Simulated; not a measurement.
# ThS (100): surface energy and levels, part 2 of 3

Aim: for ThS, compute energy, relaxation and work function or band edges of the (100) face.

DFT PBE, scalar-relativistic, plane waves, PAW. The steps go on from the part before.

### Step 7. Relaxing the (100) slab

Input file input.yaml:

```yaml
crystal:
  lattice:
    - [4.0418341644, 0.0, 0.0]
    - [0.0, 4.0418341644, 0.0]
    - [0.0, 0.0, 23.5740250383]
  atoms:
    - { symbol: Th, position: [0.0, 0.0, 0.3181467733] }
    - { symbol: S, position: [0.5, 0.5, 0.3181467733] }
    - { symbol: Th, position: [0.5, 0.5, 0.4393822578] }
    - { symbol: S, position: [0.0, 0.0, 0.4393822578] }
    - { symbol: Th, position: [0.0, 0.0, 0.5606177422] }
    - { symbol: S, position: [0.5, 0.5, 0.5606177422] }
    - { symbol: Th, position: [0.5, 0.5, 0.6818532267] }
    - { symbol: S, position: [0.0, 0.0, 0.6818532267] }
basis:
  ecutwfc: 420
kpoints:
  mp_grid: { grid: [9, 9, 1] }
hamiltonian:
  xc: pbe
scf:
  occupations: { method: gaussian, width: 0.1 }
output:
  forces: true
  eigenvalues: true
  write_density: true
  write_potential: true
  elf: true
  volumetric_format: npy
relax:
  adjacent_minimum: "off"
  f_tol: 0.02
  max_steps: 60
efield:
  axis: 3
  dipole_correction: true
  ramp_width: 0.04
```

On the command line:

```sh
$ dft run input.yaml --threads 2 --pin off --max-ram 5632MiB --backend cpu --events-out ev --progress --plain --runs-dir out
```

Log:

```text
Warning: RAYON_NUM_THREADS=2 ignored (pool sized by the plan → 2); use --threads N
Engine: dft, aarch64-unknown-linux-gnu
Pseudopotentials: kind: paw
Pseudopotential: Th, paw, valence charge 12, recommended cutoff 420 eV (normal), Th.paw
Pseudopotential: S, paw, valence charge 6, recommended cutoff 420 eV (normal), S.paw
Functional definition: PBE
  parameter kappa = 0.804
  parameter beta = 0.06672455060314922
  exchange = pbe_x(kappa = kappa, mu = beta*pi^2/3)
  correlation = pbe_c(beta = beta)
Crystal: 8 atoms, lattice volume = 385.115 Å³
Basis set: ecut = 420 eV, 7543 PW (Γ), exchange–correlation on 60×60×320 points (8 copies of the dense FFT grid, shifted against one another)
Bands: 44, of which v1, the nominal top of the filled ones, is band 36 counted from 1 (35 counted from 0)
Symmetry: 8 space group operations
k-points: 15 of 81
Non-local potential: Th, projectors of the file, l = 0: 3, l = 1: 2, l = 2: 2, l = 3: 3
Non-local potential: S, projectors of the file, l = 0: 2, l = 1: 2, l = 2: 2
PAW form: soft (Blöchl's): semilocal exchange-correlation on the pseudo side does not see the compensation charge
PAW one-centre angular grid: Th, 590 points (default); XC on 64 Gauss nodes
PAW one-centre angular grid: S, 110 points (default); XC on 64 Gauss nodes
Initial density: superposition of atomic densities (neutral atoms: chi_scale 0, normalization atom), corrected by the library's trained network
Initial wavefunctions: pseudopotential atomic-orbital guess
Functional: x = pbe(κ = 0.804, μ = 0.2195149727645171), c = pbe(β = 0.06672455060314922)
SCF iter   1: F=—  HF=-56555.736914 eV  |F-HF|=—  |Δ(HF+E_count)|=         —  Δρ=3.85e-3  dr2=1.05e0  ethr=1.77e-3  p=-0.000 e·Å  D=-3.50e-14 V/Å  ΔV_dip=0.00 eV  dr2_dipole=6.71e-7  V_vac-E_F(+/−)=2.96/2.96 eV  ⟨swp⟩=9.1  Hψ=3722  notcnv=0
efield: sawtooth ramp at fractional position 0.9800 (placed from the atoms, in the widest stretch of the axis that holds none; the zero of the levels goes with the place), width 0.0400; the density the first Hamiltonian is built on has a dipole p = -0.000 e·Å; the dipole correction subtracts the counter field D = -3.50e-14 V/Å, which shifts the + side's vacuum level by +0.00 eV against the − side's; the planar-averaged density in the ramp window peaks in size at 4.6e-5 e/Å³
preconditioner: auto → LDOS  [metal: Δε(μ)=0.014 eV  Ē_g=11.348 eV  σ=0.100 eV  W_gap=0.08  n_scr=58 (ndim 8)  ℏωp=15.1 eV  f_vac=0.446  D(μ)=5.32/eV (n_scr^D=22)  β→1.0]
SCF iter   2: F=—  HF=-56555.682960 eV  |F-HF|=—  |Δ(HF+E_count)|=   5.40e-2  Δρ=2.41e-3  dr2=9.34e-2  ethr=1.46e-3  p=0.000 e·Å  D=4.07e-5 V/Å  ΔV_dip=-0.00 eV  dr2_dipole=2.70e-7  V_vac-E_F(+/−)=2.60/2.60 eV  ⟨swp⟩=5.0  Hψ=1226  notcnv=0  defer=16
SCF iter   3: F=—  HF=-56555.678579 eV  |F-HF|=—  |Δ(HF+E_count)|=   4.38e-3  Δρ=9.11e-4  dr2=2.57e-2  ethr=1.30e-4  p=0.000 e·Å  D=5.90e-6 V/Å  ΔV_dip=-0.00 eV  dr2_dipole=1.98e-6  V_vac-E_F(+/−)=2.64/2.64 eV  ⟨swp⟩=2.8  Hψ=1244  notcnv=0  defer=16
SCF iter   4: F=—  HF=-56555.675755 eV  |F-HF|=—  |Δ(HF+E_count)|=   2.82e-3  Δρ=2.23e-4  dr2=3.09e-3  ethr=3.57e-5  p=0.000 e·Å  D=1.60e-5 V/Å  ΔV_dip=-0.00 eV  dr2_dipole=8.87e-7  V_vac-E_F(+/−)=2.58/2.58 eV  ⟨swp⟩=2.3  Hψ=821  notcnv=0  defer=15
SCF iter   5: F=—  HF=-56555.676108 eV  |F-HF|=—  |Δ(HF+E_count)|=   3.52e-4  Δρ=1.16e-4  dr2=1.64e-4  ethr=4.30e-6  p=-0.000 e·Å  D=-1.46e-6 V/Å  ΔV_dip=0.00 eV  dr2_dipole=1.09e-7  V_vac-E_F(+/−)=2.52/2.52 eV  ⟨swp⟩=2.5  Hψ=853  notcnv=0  defer=15
SCF iter   6: F=—  HF=-56555.676110 eV  |F-HF|=—  |Δ(HF+E_count)|=   1.99e-6  Δρ=5.27e-5  dr2=3.15e-5  ethr=2.28e-7  p=0.000 e·Å  D=4.32e-6 V/Å  ΔV_dip=-0.00 eV  dr2_dipole=2.45e-9  V_vac-E_F(+/−)=2.51/2.51 eV  ⟨swp⟩=2.5  Hψ=1122  notcnv=0  defer=15
SCF iter   7: F=-56555.676113 eV  HF=-56555.676113 eV  |F-HF|=4.91e-7  |Δ(HF+E_count)|=   3.44e-6  Δρ=1.69e-5  dr2=3.81e-6  ethr=1.39e-8  p=0.000 e·Å  D=2.74e-6 V/Å  ΔV_dip=-0.00 eV  dr2_dipole=7.44e-10  V_vac-E_F(+/−)=2.50/2.50 eV  ⟨swp⟩=30.5  Hψ=8813  notcnv=0
WARN: efield: at this solve's end the planar-averaged density reaches 2.04e-5 e/Å³ inside the ramp window [0.9376, 0.0624] (bound 1e-5 e/Å³); the window's nearer edge stands 6.03 Å from this solve's nearest atom along the axis. Its work functions, free energy, forces, stress, dipole, levels and responses can be off, and this figure does not tell by how much. A short vacuum, a low `basis.ecutwfc` or `basis.ecutrho_ratio` and negative occupations (`scf.occupations.method`) can put density there. See the manual's quickstart, § The vacuum guard
SCF 1 converged in 7 iterations: F = -56555.676113 eV  dr2 = 3.81e-6
relax step   1: F+E_penalty+E_count = -56555.67611269 eV  Δ(F+E_penalty+E_count) = +0.000e0 eV  max|allowed force component| = 1.258e0 eV/Å  Δτ_max = 0.0000 Å  (7 SCF iters, dr2 threshold 1.00e-5 eV, accepted)
Initial density: handed on by an earlier stage of this run
Initial wavefunctions: those handed on with the density
iter 1 solved again at ethr=5.58e-4 eV; its pass at ethr=3.10e-3 eV (dr2=4.02e-1 eV) is discarded
SCF iter   1: F=—  HF=-56556.084334 eV  |F-HF|=—  |Δ(HF+E_count)|=         —  Δρ=6.51e-3  dr2=4.15e-1  ethr=5.58e-4  p=0.000 e·Å  D=2.74e-6 V/Å  ΔV_dip=-0.00 eV  dr2_dipole=7.53e-10  V_vac-E_F(+/−)=2.55/2.56 eV  ⟨swp⟩=1.9  Hψ=3510  notcnv=0  defer=10
efield: sawtooth ramp at fractional position 0.9800 (handed on by an earlier solve), width 0.0400; the density the first Hamiltonian is built on has a dipole p = 0.000 e·Å; the dipole correction subtracts the counter field D = 2.74e-6 V/Å, which shifts the + side's vacuum level by -0.00 eV against the − side's; the planar-averaged density in the ramp window peaks in size at 2.1e-5 e/Å³
preconditioner: auto → LDOS  [metal: Δε(μ)=0.050 eV  Ē_g=11.324 eV  σ=0.100 eV  W_gap=0.28  n_scr=58 (ndim 8)  ℏωp=15.1 eV  f_vac=0.467  D(μ)=4.74/eV (n_scr^D=10)  β→1.0]
SCF iter   2: F=—  HF=-56556.034092 eV  |F-HF|=—  |Δ(HF+E_count)|=   5.02e-2  Δρ=4.06e-3  dr2=1.48e-1  ethr=5.58e-4  p=0.000 e·Å  D=6.30e-5 V/Å  ΔV_dip=-0.00 eV  dr2_dipole=2.94e-5  V_vac-E_F(+/−)=2.25/2.26 eV  ⟨swp⟩=4.7  Hψ=1294  notcnv=0  defer=10
SCF iter   3: F=—  HF=-56556.006782 eV  |F-HF|=—  |Δ(HF+E_count)|=   2.73e-2  Δρ=8.82e-4  dr2=1.41e-2  ethr=2.06e-4  p=-0.000 e·Å  D=-3.24e-5 V/Å  ΔV_dip=0.00 eV  dr2_dipole=3.54e-7  V_vac-E_F(+/−)=2.31/2.31 eV  ⟨swp⟩=2.5  Hψ=1244  notcnv=0  defer=13
SCF iter   4: F=—  HF=-56556.005377 eV  |F-HF|=—  |Δ(HF+E_count)|=   1.41e-3  Δρ=2.69e-4  dr2=4.85e-4  ethr=1.95e-5  p=-0.000 e·Å  D=-1.64e-5 V/Å  ΔV_dip=0.00 eV  dr2_dipole=5.72e-8  V_vac-E_F(+/−)=2.26/2.26 eV  ⟨swp⟩=2.5  Hψ=1149  notcnv=0  defer=18
SCF iter   5: F=-56556.005266 eV  HF=-56556.005319 eV  |F-HF|=5.30e-5  |Δ(HF+E_count)|=   5.73e-5  Δρ=7.98e-5  dr2=7.96e-5  ethr=1.37e-7  p=-0.000 e·Å  D=-1.58e-5 V/Å  ΔV_dip=0.00 eV  dr2_dipole=6.56e-9  V_vac-E_F(+/−)=2.25/2.25 eV  ⟨swp⟩=28.9  Hψ=9644  notcnv=0
SCF 2 converged in 5 iterations: F = -56556.005266 eV  dr2 = 7.96e-5
  Residual-converged pass: ⟨swp⟩=1.1  Hψ=724  notcnv=0  max |occ|·‖R‖ = 7.1e-9 eV (tolerance 1.0e-8 eV)  dr2=7.96e-5  dr2_onsite=2.48e-7  max |Δocc| = 3.4e-10
relax step   2: F+E_penalty+E_count = -56556.00526643 eV  Δ(F+E_penalty+E_count) = -3.292e-1 eV  max|allowed force component| = 9.665e-1 eV/Å  Δτ_max = 0.1948 Å  (5 SCF iters, dr2 threshold 9.89e-5 eV, accepted)
SCF iter   1: F=—  HF=-56556.096386 eV  |F-HF|=—  |Δ(HF+E_count)|=         —  Δρ=2.15e-3  dr2=5.21e-2  ethr=5.25e-4  p=-0.000 e·Å  D=-1.58e-5 V/Å  ΔV_dip=0.00 eV  dr2_dipole=3.22e-8  V_vac-E_F(+/−)=2.24/2.24 eV  ⟨swp⟩=4.5  Hψ=1693  notcnv=0  defer=16
efield: sawtooth ramp at fractional position 0.9800 (handed on by an earlier solve), width 0.0400; the density the first Hamiltonian is built on has a dipole p = -0.000 e·Å; the dipole correction subtracts the counter field D = -1.58e-5 V/Å, which shifts the + side's vacuum level by +0.00 eV against the − side's; the planar-averaged density in the ramp window peaks in size at 7.3e-6 e/Å³
preconditioner: auto → LDOS  [metal: Δε(μ)=0.058 eV  Ē_g=11.316 eV  σ=0.100 eV  W_gap=0.31  n_scr=58 (ndim 8)  ℏωp=15.1 eV  f_vac=0.463  D(μ)=5.44/eV (n_scr^D=22)  β→1.0]
SCF iter   2: F=—  HF=-56556.090383 eV  |F-HF|=—  |Δ(HF+E_count)|=   6.00e-3  Δρ=1.51e-3  dr2=2.20e-2  ethr=7.23e-5  p=-0.000 e·Å  D=-1.19e-5 V/Å  ΔV_dip=0.00 eV  dr2_dipole=2.30e-7  V_vac-E_F(+/−)=2.27/2.27 eV  ⟨swp⟩=2.5  Hψ=1365  notcnv=0  defer=14
SCF iter   3: F=—  HF=-56556.087316 eV  |F-HF|=—  |Δ(HF+E_count)|=   3.07e-3  Δρ=3.13e-4  dr2=1.10e-3  ethr=3.06e-5  p=0.000 e·Å  D=1.70e-6 V/Å  ΔV_dip=-0.00 eV  dr2_dipole=9.15e-8  V_vac-E_F(+/−)=2.27/2.27 eV  ⟨swp⟩=2.1  Hψ=1115  notcnv=0  defer=14
SCF iter   4: F=-56556.087247 eV  HF=-56556.087258 eV  |F-HF|=1.15e-5  |Δ(HF+E_count)|=   5.79e-5  Δρ=8.12e-5  dr2=4.33e-5  ethr=8.11e-8  p=-0.000 e·Å  D=-3.22e-6 V/Å  ΔV_dip=0.00 eV  dr2_dipole=4.31e-9  V_vac-E_F(+/−)=2.28/2.28 eV  ⟨swp⟩=27.9  Hψ=9629  notcnv=0
SCF 3 converged in 4 iterations: F = -56556.087247 eV  dr2 = 4.33e-5
  Residual-converged pass: ⟨swp⟩=1.3  Hψ=734  notcnv=0  max |occ|·‖R‖ = 7.1e-9 eV (tolerance 1.0e-8 eV)  dr2=4.33e-5  dr2_onsite=4.18e-7  max |Δocc| = 2.4e-13
relax step   3: F+E_penalty+E_count = -56556.08724661 eV  Δ(F+E_penalty+E_count) = -8.198e-2 eV  max|allowed force component| = 1.051e-1 eV/Å  Δτ_max = 0.0736 Å  (4 SCF iters, dr2 threshold 5.84e-5 eV, accepted)
[... 10 lines left out ...]
relax step   4: F+E_penalty+E_count = -56556.09273398 eV  Δ(F+E_penalty+E_count) = -5.487e-3 eV  max|allowed force component| = 1.263e-2 eV/Å  Δτ_max = 0.0312 Å  (6 SCF iters, dr2 threshold 6.91e-7 eV, accepted)
iter 1 solved again at ethr=2.20e-10 eV; its pass at ethr=3.10e-3 eV (dr2=1.58e-7 eV) is discarded
SCF iter   1: F=—  HF=-56556.092557 eV  |F-HF|=—  |Δ(HF+E_count)|=         —  Δρ=3.91e-6  dr2=1.57e-7  ethr=2.20e-10  p=0.000 e·Å  D=2.73e-6 V/Å  ΔV_dip=-0.00 eV  dr2_dipole=2.48e-11  V_vac-E_F(+/−)=2.33/2.33 eV  ⟨swp⟩=1.1  Hψ=1681  notcnv=0
efield: sawtooth ramp at fractional position 0.9800 (handed on by an earlier solve), width 0.0400; the density the first Hamiltonian is built on has a dipole p = 0.000 e·Å; the dipole correction subtracts the counter field D = 2.73e-6 V/Å, which shifts the + side's vacuum level by -0.00 eV against the − side's; the planar-averaged density in the ramp window peaks in size at 7.2e-6 e/Å³
preconditioner: auto → LDOS  [metal: Δε(μ)=0.065 eV  Ē_g=11.299 eV  σ=0.100 eV  W_gap=0.35  n_scr=58 (ndim 8)  ℏωp=15.1 eV  f_vac=0.460  D(μ)=5.25/eV (n_scr^D=14)  β→1.0]
SCF iter   2: F=—  HF=-56556.092734 eV  |F-HF|=—  |Δ(HF+E_count)|=   1.77e-4  Δρ=2.41e-6  dr2=6.52e-8  ethr=1.39e-10  p=0.000 e·Å  D=2.63e-6 V/Å  ΔV_dip=-0.00 eV  dr2_dipole=1.19e-11  V_vac-E_F(+/−)=2.33/2.33 eV  ⟨swp⟩=10.9  Hψ=5899  notcnv=0
SCF iter   3: F=-56556.092734 eV  HF=-56556.092734 eV  |F-HF|=1.43e-8  |Δ(HF+E_count)|=   5.17e-9  Δρ=7.83e-7  dr2=8.84e-9  ethr=9.06e-11  p=0.000 e·Å  D=2.49e-6 V/Å  ΔV_dip=-0.00 eV  dr2_dipole=1.55e-13  V_vac-E_F(+/−)=2.33/2.33 eV  ⟨swp⟩=9.9  Hψ=5355  notcnv=0
SCF 5 converged in 3 iterations: F = -56556.092734 eV  dr2 = 8.84e-9
relax step   5: F+E_penalty+E_count = -56556.09273407 eV  Δ(F+E_penalty+E_count) = -8.407e-8 eV  max|allowed force component| = 1.253e-2 eV/Å  Δτ_max = 0.0000 Å  (3 SCF iters, accepted)
WARN: The output density's exchange-correlation potential varies sharply where the density is thin. Do not read a vacuum level from v_tot or v_xc, or from such a field of the output density. On a cell that repeats whose density bears no net charge and no dipole along the vacuum's axis use v_es (v_loc + v_h of the components); under efield.dipole_correction with no amplitude use v_es + v_field, which holds any external_charges[].barrier, or the levels of the report's work_function block, which leave it out; under a non-zero efield.amplitude the vacuum is tilted and has no level; on a cell that repeats and bears such a dipole with no correction it is tilted too, and efield.dipole_correction with no amplitude gives each side of its ramp a level where efield: is served; in a cell that repeats whose density bears a net charge (total_charge, or a fill off its count) it is curved and has none; of a slab under crystal.periodic whose density bears no net charge use v_es, which has a level on each side, short of where the two are joined; of another it falls or rises all the way out and has none; of a slab beside external_charges read slab_vacuum_level instead, which it has where they leave it neutral. The grid or the basis barely resolves most such structure, and the values can differ between equally converged runs; as a rule a tighter scf.convergence.dr2_threshold does not remove it. Where the density itself ripples (under the LDA too) a higher basis.ecutwfc lessens it. The files hold the spikes' plane waves up to the density's cutoff. Files: v_tot_of_output_density and the like, and their columns of v_z.tsv (output.write_potential); v_xc_of_output_density and the like, and their columns of v_comp_z.tsv (output.write_potential_components). Measured: with its Gaussian average of σ = 0.25 Å subtracted twice, the exchange-correlation potential is over 0.1 eV at 7304 of the grid points where the equally averaged density (valence and model cores) is under 1e-3 e/Å³, and 1.62 eV at the most among them, at an averaged density of 3.0e-6 e/Å³. The input density's (outcome.potential() and, of a run that writes arrays, v_tot and v_xc) is over 0.1 eV, so measured, at 7121 points of its own thin density, 2.17 eV at the most. See output.write_potential in the manual, Limitations
SCF converged after 3 iterations
Free energy (F): -56556.092734 eV
Harris-Foulkes:  -56556.092734 eV  (|F-HF|=1.43e-8)
Internal energy: -56556.066458 eV  (E = F + TS)
E sigma→0 (E₀):  -56556.079596 eV
Entropy (-TS):   -0.026276 eV (-3.284 meV/atom)
Fermi energy:    6.069551 eV
Dipole field:    D = 0.000002 V/Å  (p = 0.000004 e·Å, saw-weighted, corrected)
Work function:   Φ+ = 2.3337 eV   Φ− = 2.3339 eV
Levels:          The Fermi level and band energies are counted from a zero that moves with the ramp; work functions are not
--- Per-component energies (eV) ---
  E_band       = -556.698463
  E_kinetic    = 1339.138078
  E_local      = -32998.892411  (includes V_loc(G=0)·N_el)
  E_nonlocal   = 752.064990
  E_hartree    = 15812.290737
  E_xc         = -1946.109271
  E_vxc        = -1063.691756  (∫ρ·V_xc dr)
  E_paw        = -50599.709909  (= ΣΔE_a)
  E_vpaw       = -209.915216  (= ΣTr[D̂ρ^β])
  E_aug_tail   = 0.000005  (compensation charges beyond the density's cutoff)
  E_efield     = 0.000000  (sawtooth field / dipole correction)
  E_vefield    = 0.000000  (∫n·V_field dr)
  E_ewald      = 11085.151323
  E_smearing   = -0.026276  (= −TS)
  E_closure    = 0.000000  (closes the sum)
  Σ components = -56556.092734   (vs F -56556.092734, Δ=0.00e0)
--- Forces (eV/Å), atoms counted from 1 ---
  atom   1  Th     0.00000000     0.00000000     0.00726418
  atom   2  S     -0.00000000     0.00000000    -0.00206977
  atom   3  Th    -0.00000000     0.00000000    -0.01252910
  atom   4  S      0.00000000     0.00000000     0.00669489
  atom   5  Th     0.00000000     0.00000000     0.01230208
  atom   6  S     -0.00000000     0.00000000    -0.00715111
  atom   7  Th    -0.00000000     0.00000000    -0.00674565
  atom   8  S      0.00000000     0.00000000     0.00223594
  max |Σ_I F_I| component: 1.46e-6 eV/Å
--- Band table (eV; the first three rows and the last of 15) ---
  k-point 0: bands = ["-34.1593", "-34.1591", "-33.8232", "-33.7949", "-12.6710", "-12.6337", "-12.3287", "-12.0785", "-12.0785", "-12.0481", "-12.0481", "-11.7654", "-11.7581", "-11.7581", "-11.6321", "-11.6321", "-8.4854", "-8.3035", "-7.9956", "-7.8211", "0.4542", "0.9339", "1.6031", "1.8039", "1.8039", "1.8687", "1.8687", "2.0716", "2.3692", "2.3692", "2.3944", "2.3944", "3.3095", "3.6912", "4.5674", "5.2225", "5.8445", "5.8445", "5.8847", "6.3206", "6.7597", "6.7597", "6.8087", "6.8101"]
  k-point 1: bands = ["-34.1568", "-34.1566", "-33.8204", "-33.7937", "-12.7127", "-12.6279", "-12.4758", "-12.2170", "-12.0583", "-12.0432", "-12.0312", "-11.9072", "-11.7493", "-11.7175", "-11.6695", "-11.6287", "-8.2863", "-8.1434", "-7.8426", "-7.6942", "0.4323", "0.7894", "1.4528", "1.4752", "1.5958", "1.6379", "1.6974", "1.8631", "2.0123", "2.1465", "2.1769", "2.1875", "3.6495", "3.9929", "4.8083", "5.4389", "5.6805", "5.8862", "6.0167", "6.4438", "6.5957", "6.7654", "7.0583", "7.0848"]
  k-point 2: bands = ["-34.1504", "-34.1503", "-33.8128", "-33.7911", "-12.8486", "-12.7769", "-12.6149", "-12.5112", "-12.1872", "-12.0291", "-12.0050", "-11.9869", "-11.7678", "-11.7266", "-11.6529", "-11.6230", "-7.8337", "-7.7644", "-7.4715", "-7.3807", "0.2897", "0.3016", "0.7918", "1.1201", "1.1412", "1.1502", "1.1712", "1.2978", "1.6481", "1.6595", "1.6936", "2.0496", "4.4205", "4.6934", "5.2436", "5.6986", "5.9242", "6.0221", "6.2740", "6.5342", "6.6773", "6.8153", "7.1824", "7.2358"]
  k-point 14: bands = ["-34.1211", "-34.1210", "-33.7748", "-33.7739", "-12.6602", "-12.6266", "-12.6144", "-12.5503", "-12.4837", "-12.4498", "-12.2142", "-12.1938", "-12.0272", "-12.0253", "-11.9820", "-11.9641", "-8.2101", "-8.1962", "-7.7840", "-7.7741", "0.7838", "0.8587", "1.5617", "1.6738", "1.6759", "1.9275", "1.9738", "2.0108", "2.1966", "2.2416", "2.3224", "2.3729", "3.7615", "3.8345", "4.8808", "4.9411", "6.4537", "6.4907", "7.2195", "7.2235", "7.4047", "7.4328", "7.4590", "7.4605"]
--- Relaxed structure (5 steps of the walk, 5 accepted, 0 SCFs on fresh bases) ---
  F+E_penalty+E_count = -56556.09273407 eV   max|allowed force component| = 1.253e-2 eV/Å
  atoms:
    - { symbol: Th, position: [-8.748223955043577e-36, 0.0, 0.3255073472278057] }
    - { symbol: S, position: [0.5, 0.5, 0.3095253792307929] }
    - { symbol: Th, position: [0.5, 0.5, 0.4361912971803055] }
    - { symbol: S, position: [-4.281045680942059e-36, 0.0, 0.44277751772080814] }
    - { symbol: Th, position: [-2.7919863006189804e-36, 0.0, 0.5638099866189479] }
    - { symbol: S, position: [0.5, 0.5, 0.5572239958109575] }
    - { symbol: Th, position: [0.5, 0.5, 0.6744911307698804] }
    - { symbol: S, position: [3.294543873838005e-35, 0.0, 0.690473345440502] }
```

Wall time 1.9 min (2 threads of Arm Neoverse V1, shared host); peak memory 0.66 GiB.

Step by step:

```
step  energy from step 1 (eV/cell)  largest force component (eV/Å)
   1                        0.0000                          1.2582
   2                       -0.3292                          0.9665
   3                       -0.4111                          0.1051
   4                       -0.4166                          0.0126
   5                       -0.4166                          0.0125
```

Step 1 is the start.

From the log: work function 2.33 eV.

Plane-averaged electrostatic potential energy of an electron across the slab, counted from the Fermi level:

(z (Å), V (eV)): (1.47, 2.33), (1.77, 2.33), (2.36, 2.33), (2.65, 2.33), (3.24, 2.32), (3.54, 2.32), (4.13, 2.30), (4.42, 2.28), (4.71, 2.24), (5.30, 2.05), (5.60, 1.80), (6.19, 0.16), (6.48, -2.40), (7.07, -14.19), (7.37, -18.89), (7.66, -19.81), (8.25, -9.63), (8.55, -4.26), (9.13, -1.87), (9.43, -4.92), (10.02, -18.17), (10.31, -20.64), (10.61, -18.57), (11.20, -5.20), (11.49, -1.24), (12.08, -1.24), (12.38, -5.20), (12.97, -18.57), (13.26, -20.64), (13.56, -18.17), (14.14, -4.92), (14.44, -1.87), (15.03, -4.26), (15.32, -9.63), (15.91, -19.81), (16.21, -18.89), (16.50, -14.18), (17.09, -2.40), (17.39, 0.16), (17.98, 1.80), (18.27, 2.05), (18.86, 2.24), (19.15, 2.28), (19.45, 2.30), (20.04, 2.32), (20.33, 2.32), (20.92, 2.33), (21.22, 2.33), (21.81, 2.33), (22.10, 2.33)

Density in a lattice plane of the grid's cell (edges 4.04 and 23.57 Å, at 0.000 of the third edge), which holds Th and S.

Ten even steps from ' ' (0.00 e/Å³) to '@' (1.50 e/Å³):
```
            
            
            
            
            
::**..  ..**
==::      ::
%%==      ==
++@@..  ..@@
::..      ..
..**..  ..**
--::      ::
@@%%..  ..%%
@@##..  ..##
            
            
            
            
            
            
```
Columns run along the first of these edges and rows up along the second, over one cell in 6 and 20 even steps from the bottom left corner. Atoms in the plane (fractional): Th at (1.00, 0.33), S at (1.00, 0.44), Th at (1.00, 0.56), S at (0.00, 0.69).

ELF in the same plane.

Ten even steps from ' ' (0.00) to '@' (0.83):
```
            
            
            
            
##**::..::**
..@@**::**@@
@@%%------%%
@@%%::==::%%
  @@::..::@@
::::::::::::
  @@**..**@@
%%##======##
**@@::::::@@
##@@::..::@@
      ..    
            
            
            
            
            
```
Columns run along the first of these edges and rows up along the second, over one cell in 6 and 20 even steps from the bottom left corner. Atoms in the plane (fractional): Th at (1.00, 0.33), S at (1.00, 0.44), Th at (1.00, 0.56), S at (0.00, 0.69).

Both are smooth fields of the valence electrons: close to the nuclei they are not physical.

The highest ELF values outside the cores: 0.87 in the shell around S, 0.8 Å from S; 0.48 between the atoms, 2.3 Å from Th.

(Continued in part 3 of 3.)
